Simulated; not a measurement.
input.yaml

```yaml
crystal:
  lattice:
    - [3.7647441575, 0.0, 0.0]
    - [-1.8823720787, 3.2603640792, 0.0]
    - [0.0, 0.0, 6.1916216134]
  atoms:
    - { symbol: Yb, position: [0.3333333333, 0.6666666667, 0.25] }
    - { symbol: Yb, position: [0.6666666667, 0.3333333333, 0.75] }
hamiltonian:
  xc: revpbe
  pseudopotentials:
    kind: paw
    paw:
      Yb: "pseudopotentials/Yb.paw"
basis:
  ecutwfc: 420
  fft_grid_basis: typed
kpoints:
  mp_grid: { grid: [16, 16, 9], shift: [0, 0, 0] }
magnetization:
  spin_polarized: false
scf:
  occupations: { method: fermi_dirac, width: 0.1 }
output:
  write_density: true
  write_potential: true
  elf: true
  volumetric_format: npy
```

Output

```
band count auto-derived: 30 (N_el = 48.0; filled up to band 24; 29 by the electrons, moments and atoms)
Engine: dft, x86_64-unknown-linux-gnu
Pseudopotentials: kind: paw
Pseudopotential: Yb, paw, valence charge 24, recommended cutoff 420 eV (normal) 
Functional definition: revPBE
  parameter kappa = 1.245
  parameter beta = 0.06672455060314922
  exchange = pbe_x(kappa = kappa, mu = beta*pi^2/3)
  correlation = pbe_c(beta = beta)
Crystal: 2 atoms, lattice volume = 75.999 Å³
Basis set: ecut = 420 eV, 1509 PW (Γ)
Bands: 30, of which v1, the nominal top of the filled ones, is band 24 counted from 1 (23 counted from 0)
Symmetry: 24 space group operations
Space group: P63/mmc (ITA 194), of the structure as read, at distance tolerance 4.2e-5 Å
k-points: 150 of 2304
Non-local potential: Yb, projectors of the file, l = 0: 3, l = 1: 2, l = 2: 2, l = 3: 3
PAW form: soft (Blöchl's): semilocal exchange-correlation on the pseudo side does not see the compensation charge
PAW frozen core: Yb, regenerated for the run's functional, and the local potential with it (the file was generated under x = pbe(κ = 0.804, μ = 0.2195149727645171), c = pbe(β = 0.06672455060314922))
PAW one-centre angular grid: Yb, 590 points (default); XC on 64 Gauss nodes
Initial density: superposition of atomic densities (neutral atoms: chi_scale 0, normalization atom), corrected by the library's trained network
Initial wavefunctions: pseudopotential atomic-orbital guess
Functional: x = revpbe(κ = 1.245, μ = 0.2195149727645171), c = pbe(β = 0.06672455060314922)
SCF iter   1: F=—  HF=-27607.464626 eV  |F-HF|=—  |Δ(HF+E_count)|=         —  Δρ=4.86e-3  dr2=1.46e-2  ethr=1.77e-3  ⟨swp⟩=5.8  Hψ=17104  notcnv=0
SCF iter   2: F=—  HF=-27607.447935 eV  |F-HF|=—  |Δ(HF+E_count)|=   1.67e-2  Δρ=2.06e-3  dr2=2.68e-3  ethr=3.04e-5  ⟨swp⟩=2.0  Hψ=9382  notcnv=0
SCF iter   3: F=—  HF=-27607.445873 eV  |F-HF|=—  |Δ(HF+E_count)|=   2.06e-3  Δρ=1.31e-3  dr2=1.19e-3  ethr=5.58e-6  ⟨swp⟩=1.1  Hψ=4569  notcnv=0
SCF iter   4: F=—  HF=-27607.445379 eV  |F-HF|=—  |Δ(HF+E_count)|=   4.93e-4  Δρ=5.93e-4  dr2=2.83e-4  ethr=2.48e-6  ⟨swp⟩=2.0  Hψ=5299  notcnv=0
SCF iter   5: F=—  HF=-27607.445350 eV  |F-HF|=—  |Δ(HF+E_count)|=   2.92e-5  Δρ=1.64e-4  dr2=3.41e-5  ethr=5.89e-7  ⟨swp⟩=2.1  Hψ=8143  notcnv=0
SCF iter   6: F=—  HF=-27607.445353 eV  |F-HF|=—  |Δ(HF+E_count)|=   2.42e-6  Δρ=3.70e-5  dr2=1.43e-6  ethr=7.10e-8  ⟨swp⟩=2.0  Hψ=6825  notcnv=0
SCF iter   7: F=—  HF=-27607.445352 eV  |F-HF|=—  |Δ(HF+E_count)|=   4.03e-7  Δρ=9.35e-6  dr2=4.35e-8  ethr=2.08e-10  ⟨swp⟩=4.3  Hψ=20882  notcnv=0
SCF iter   8: F=—  HF=-27607.445352 eV  |F-HF|=—  |Δ(HF+E_count)|=   2.87e-7  Δρ=5.86e-6  dr2=8.96e-9  ethr=9.06e-11  ⟨swp⟩=5.2  Hψ=17536  notcnv=0
SCF iter   9: F=-27607.445352 eV  HF=-27607.445352 eV  |F-HF|=3.11e-9  |Δ(HF+E_count)|=   3.42e-8  Δρ=1.94e-6  dr2=2.99e-9  ethr=1.87e-11  ⟨swp⟩=4.2  Hψ=15039  notcnv=0
SCF 1 converged in 9 iterations: F = -27607.445352 eV  dr2 = 2.99e-9
SCF converged after 9 iterations
Free energy (F): -27607.445352 eV
Harris-Foulkes:  -27607.445352 eV  (|F-HF|=3.11e-9)
Internal energy: -27607.258415 eV  (E = F + TS)
E sigma→0 (E₀):  -27607.351884 eV
Entropy (-TS):   -0.186937 eV (-93.468 meV/atom)
Fermi energy:    10.078453 eV
--- Per-component energies (eV) ---
  E_band       = -34.542671
  E_kinetic    = 705.697059
  E_local      = -12803.543517  (includes V_loc(G=0)·N_el)
  E_nonlocal   = 1100.545722
  E_hartree    = 5567.036906
  E_xc         = -325.643540
  E_vxc        = -404.483636  (∫ρ·V_xc dr)
  E_paw        = -14725.846550  (= ΣΔE_a)
  E_vpaw       = 233.172548  (= ΣTr[D̂ρ^β])
  E_aug_tail   = 0.000006  (compensation charges beyond the density's cutoff)
  E_ewald      = -7125.297474
  E_core_change = -0.207027  (= ΣΔE_core)
  E_smearing   = -0.186937  (= −TS)
  E_closure    = 0.000000  (closes the sum)
  Σ components = -27607.445352   (vs F -27607.445352, Δ=0.00e0)
--- Band table (eV; the first three rows and the last of 150) ---
  k-point 0: bands = ["-41.7024", "-41.6903", "-14.2023", "-13.9700", "-13.9700", "-13.9331", "-13.9331", "-13.9293", "5.0340", "8.2588", "9.4877", "9.5012", "9.5092", "9.5143", "9.5555", "9.5555", "9.5654", "9.5654", "9.5758", "9.5758", "9.6097", "9.6097", "9.6258", "9.6287", "10.2565", "12.8399", "12.8870", "12.8870", "13.4338", "13.4338"]
  k-point 1: bands = ["-41.7020", "-41.6906", "-14.1943", "-13.9689", "-13.9689", "-13.9378", "-13.9342", "-13.9342", "5.1012", "8.0796", "9.4846", "9.4914", "9.5056", "9.5334", "9.5499", "9.5499", "9.5710", "9.5710", "9.5735", "9.5735", "9.6132", "9.6132", "9.6258", "9.6286", "10.3720", "12.7557", "12.8603", "12.8603", "13.3794", "13.3794"]
  k-point 2: bands = ["-41.7009", "-41.6917", "-14.1713", "-13.9657", "-13.9657", "-13.9623", "-13.9374", "-13.9374", "5.2995", "7.6447", "9.4798", "9.4810", "9.5142", "9.5433", "9.5439", "9.5439", "9.5616", "9.5616", "9.5863", "9.5863", "9.6188", "9.6188", "9.6261", "9.6283", "10.6473", "12.5207", "12.8133", "12.8133", "13.2433", "13.2433"]
  k-point 149: bands = ["-41.6868", "-41.6866", "-14.1552", "-14.1544", "-14.1039", "-14.0911", "-13.9859", "-13.9830", "9.4068", "9.4335", "9.5048", "9.5121", "9.5369", "9.5382", "9.5415", "9.5433", "9.5559", "9.5565", "9.5693", "9.5693", "9.6043", "9.6043", "9.9270", "10.0457", "10.3369", "10.5130", "10.6490", "10.8341", "13.4167", "13.8521"]
```

Launched by

```sh
dft run input.yaml --threads 2 --pin off --max-ram 5120MiB --backend cpu --events-out ev --progress --plain --runs-dir out
```

On 2 threads of Intel(R) Xeon(R) 6975P-C (Granite Rapids) (shared host) this took about 5.4 s of wall time and 11 s of CPU time.
